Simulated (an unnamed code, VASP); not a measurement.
Ni: VASP beside the unnamed code

File INCAR:

```
SYSTEM = Ni
  PREC = Accurate
  ENCUT = 600
  EDIFF = 1E-6
  ISMEAR = -1
  SIGMA = 0.1
  LREAL = .False.
  LASPH = .True.
  NELM = 80
  ALGO = Normal
  ISIF = 3
  LWAVE = .False.
  LCHARG = .False.
  GGA = CA
  IBRION = 2
  NSW = 80
  EDIFFG = -0.01
```

KPOINTS

```
regular mesh
0
Gamma
  11 11 11
  0 0 0
```

POSCAR

```
Ni
1.0
    0.0000000000      2.4534603088      2.4534603088
    2.4534603088      0.0000000000      2.4534603088
    2.4534603088      2.4534603088      0.0000000000
Ni
2
Direct
    0.1250000000      0.1250000000      0.1250000000
    0.8750000000      0.8750000000      0.8750000000
```

Input for the unnamed code:

```yaml
crystal:
  lattice:
    - [0.0, 2.4534603088, 2.4534603088]
    - [2.4534603088, 0.0, 2.4534603088]
    - [2.4534603088, 2.4534603088, 0.0]
  atoms:
    - { symbol: Ni, position: [0.125, 0.125, 0.125] }
    - { symbol: Ni, position: [0.875, 0.875, 0.875] }
hamiltonian:
  xc: lda
  pseudopotentials:
    kind: paw
    paw:
      Ni: "pseudopotentials/Ni.paw"
basis:
  ecutwfc: 420
  fft_grid_basis: typed
kpoints:
  mp_grid: { grid: [11, 11, 11], shift: [0, 0, 0] }
magnetization:
  spin_polarized: false
scf:
  occupations: { method: fermi_dirac, width: 0.1 }
relax:
  max_steps: 60
  f_tol: 0.01
  cell: {}
output:
  write_density: true
  write_potential: true
  elf: true
  volumetric_format: npy
```

The cell was built by a generator and needn't be a form met in nature.

Alike in both runs: task relaxation of cell and atoms; functional LDA; k mesh 11 × 11 × 11; occupations fermi-dirac, width 0.1 eV; no spin polarisation.

```csv
,VASP,unnamed code
version,VASP 6.6.1,unnamed code
potentials or method,"VASP PAW LDA potentials, release 64 (Ni)","plane waves (420 eV) with PAW, scalar-relativistic"
plane-wave cutoff (eV),600,420
valence electrons in the cell,20,36
```

The unnamed code gave:

* relaxed volume (Å³/atom): 15.04
* relaxed cell length with the largest relative difference (Å): 3.490
* energy change over the relaxation (meV/atom): -2

**Question.** Estimate VASP's values.

**Answer.** Relaxed volume (Å³/atom): 15.00; relaxed cell length with the largest relative difference (Å): 3.488; energy change over the relaxation (meV/atom): -1.

The two sets of potentials don't hold the same shells in valence. The unnamed code warned: «pseudo_functional_mismatch».

Caveats: the run has no spin polarisation. Spin polarisation is off, so any magnetic state and its effect on volume and gap are missing.

How long it took:

|  | VASP | unnamed code |
| --- | --- | --- |
| wall time | not given | 2.5 s |
| run on | 1 core | 2 threads |
| processor | Intel Xeon 6975P-C (Granite Rapids) | Intel Xeon 6975P-C (Granite Rapids) |
| launch command | `mpirun -np 1 vasp_std > vasp.out` | `dft run input.yaml --threads 2 --pin off --max-ram 5120MiB --backend cpu --events-out ev --progress --plain --runs-dir out` |

Each run was timed once on a host shared with other jobs, which can slow it. The unnamed code's time covers its whole relaxation, of 4 steps. The unnamed code was a development build.
